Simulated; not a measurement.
**6 guesses for MgSc₂Br and where they end**

Level of theory: DFT PBE, scalar-relativistic, plane waves, PAW. All cells share a 420 eV cutoff and Γ-centred k meshes spaced at most about 0.3 Å⁻¹ (about 0.25 or finer for metals, 2π included). Collinear spin in cells that started with moments and kept them past the coarse steps, no spin elsewhere.

Each guess was relaxed in cell and atoms at zero pressure, within the symmetry of its start. All energies are static (0 K, no zero-point motion). Coordination counts Mg or Sc atoms around Br (for each partner element, those within 1.25 times its shortest distance or 1.15 times the sum of covalent radii, where it is the nearest in units of that sum or under 1.3; a plus sign parts groups by distance over the sum of covalent radii).

| guess | made from | start group | V start (Å³/atom) | end group | V end (Å³/atom) | coordination at the end | gap on mesh (eV) | largest moment (μB) | E over the lowest end (meV/atom) |
| --- | --- | --- | --- | --- | --- | --- | --- | --- | --- |
| 1 | Mg2SeS type | P-4m2 | 25.1 | P-4m2 | 26.6 | Br 4 | 0 | 0.3 | 313 |
| 2 | LiCrS2 type | P-3m1 | 19.9 | P-3m1 | 23.4 | Br 6 | 0 | - | 0 |
| 3 | random cell | P6/mmm | 24.3 | ? | ? | ? | ? | ? | ? |
| 4 | random cell | P6/mmm | 26.6 | P6/mmm | 27.7 | Br 2 | 0 | - | 388 |
| 5 | random cell | P4mm | 22.2 | P4mm | 25.5 | Br 4+4 | 0 | 0.3 | 334 |
| 6 | YAl2Co type | Cmcm | 23.7 | Cmcm | 22.2 | Br 6+3 | 0 | - | 28 |

Guess 3 as it starts:

```cif
data_structure
_symmetry_space_group_name_H-M 'P6/mmm'
_symmetry_Int_Tables_number 191
_cell_length_a 4.8391
_cell_length_b 4.8391
_cell_length_c 4.8027
_cell_angle_alpha 90.000
_cell_angle_beta 90.000
_cell_angle_gamma 120.000
_cell_volume 97.40
loop_
_atom_site_label
_atom_site_type_symbol
_atom_site_symmetry_multiplicity
_atom_site_Wyckoff_symbol
_atom_site_fract_x
_atom_site_fract_y
_atom_site_fract_z
_atom_site_occupancy
Mg1 Mg 1 a 0.00000 0.00000 0.00000 1
Sc1 Sc 2 c 0.33333 0.66667 0.00000 1
Br1 Br 1 b 0.00000 0.00000 0.50000 1
```

Problem. Fill in the missing row: what does this guess relax into, and where does it rank?

Solution. It ends in space group P6/mmm (No. 191), with a = 5.437 Å, c = 5.660 Å, 36.2 Å³/atom and no gap, without spin. It lies 0.85 eV/atom over the lowest end, above guess 4 and so the highest of the set. Counting Mg or Sc atoms around Br, this end has Br 2 and the lowest (guess 2) has Br 6.

```cif
data_structure
_symmetry_space_group_name_H-M 'P6/mmm'
_symmetry_Int_Tables_number 191
_cell_length_a 5.4370
_cell_length_b 5.4370
_cell_length_c 5.6597
_cell_angle_alpha 90.000
_cell_angle_beta 90.000
_cell_angle_gamma 120.000
_cell_volume 144.89
loop_
_atom_site_label
_atom_site_type_symbol
_atom_site_symmetry_multiplicity
_atom_site_Wyckoff_symbol
_atom_site_fract_x
_atom_site_fract_y
_atom_site_fract_z
_atom_site_occupancy
Mg1 Mg 1 a 0.00000 0.00000 0.00000 1
Sc1 Sc 2 c 0.33333 0.66667 0.00000 1
Br1 Br 1 b 0.00000 0.00000 0.50000 1
```

Formation energies are uncorrected and refer to the elements' standard structures at the same level. The references include crystalline Br.

Problem. Is the lowest end bound against the elements?

Solution. Yes: its formation energy is −0.39 eV/atom. It lies below the elements, which doesn't yet make it stable against other compounds or structures.

In P-3m1, P6/mmm at 27.7 Å³/atom, P6/mmm at 36.2 Å³/atom an odd number of electrons in the primitive cell allows no gap without spin; a larger cell or a magnetic state could open one. The reference form of Br is held partly by dispersion forces, which this level lacks. The magnetic state reached may not be the lowest. Cells relaxed within their symmetry can be saddle points. A lower structure may well exist outside this small set. Some types were kept out of the candidates beforehand, so the set may lack a known form.

Run times: 6 of the runs behind this (PBE cell relaxation; inputs of 4 to 8 atoms) needed 1.8 to 16 min of wall time each (median 6 min), on one thread of Arm Neoverse N1. Launch command: `dft run input.yaml --threads 1 --pin off --max-ram 2560MiB --backend cpu --events-out ev --progress --plain --runs-dir out`. The hosts were shared, and the program was a development build.
